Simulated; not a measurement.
Two free-standing sheets computed with an electronic-structure code: Sb (buckled honeycomb monolayer, relaxed with r2SCAN, a = 4.105 Å); SnCl2 (1T monolayer, relaxed with r2SCAN, a = 4.257 Å). These are one-electron levels of isolated sheets against the vacuum level; interface dipoles and quasiparticle corrections are left out. Simulated, non-magnetic, generated structures, which need not be known phases.

```
    level  Sb valence top (eV)  Sb conduction bottom (eV)  SnCl2 valence top (eV)  SnCl2 conduction bottom (eV)
      PBE                -4.91                      -3.57                   -6.69                         -4.35
   r2SCAN                -5.15                      -3.55                   -6.88                         -4.25
    HSE06                -5.28                      -3.43                   -7.29                         -4.11
HSE06+SOC                -4.97                      -3.43                   -7.28                         -4.15
     PBE0                -5.59                      -3.13                   -7.66                         -3.78
```

Problem. Work out the band offsets of the pair with HSE06+SOC.

Solution. Valence offset: -4.97 − (-7.28) = 2.31 eV, with Sb on top. Conduction offset: |-3.43 − (-4.15)| = 0.72 eV, with SnCl2 lower.

Problem. Which type of alignment is that, and where do carriers collect?

Solution. Type II: holes collect in Sb and electrons in SnCl2, across an interlayer gap of -4.15 − (-4.97) = 0.82 eV. All levels in the table give this type.

Problem. What is the lattice mismatch?

Solution. (4.257 − 4.105)/4.105 = +3.7 %, so a stack forms a moiré pattern or strains both layers.

Problem. Do the edges of Sb straddle the water redox levels at pH 0, −4.44 and −5.67 eV?

Solution. The conduction bottom, -3.43 eV, lies 1.01 eV above H⁺/H₂, and the valence top, -4.97 eV, 0.70 eV above O₂/H₂O: no.

Only the levels marked +SOC include spin-orbit coupling.

Where an edge lies off the special points, it is a point of the mesh or the k point where a search put PBE's edge or least direct gap, reused for the other functionals, whose own edges may lie a little apart; PBE's own value is read along its path and can be a few hundredths of an eV high.

The meshes of the hybrids are coarse, so their gaps aren't converged to the digits shown.

Timing: 14 timed runs behind this (inputs of 2 to 3 atoms) needed 6.5 to 57 s of wall time each (median 27 s), on 2 threads of AMD EPYC 7R13 (Zen 3), plus one NVIDIA H100 GPU for 10 of the runs. Among them: PBE band structure (2 runs), 6.5 s each on 2 threads; r2SCAN relaxation (2 runs), 12 to 28 s each on one NVIDIA H100 GPU, with 2 threads; PBE relaxation (2 runs), 10 to 42 s each on one NVIDIA H100 GPU, with 2 threads; HSE06 single point (2 runs), 44 to 48 s each on one NVIDIA H100 GPU, with 2 threads. Each time covers all that its run computed. The hosts were shared, so the times are rough. The program was a development build.
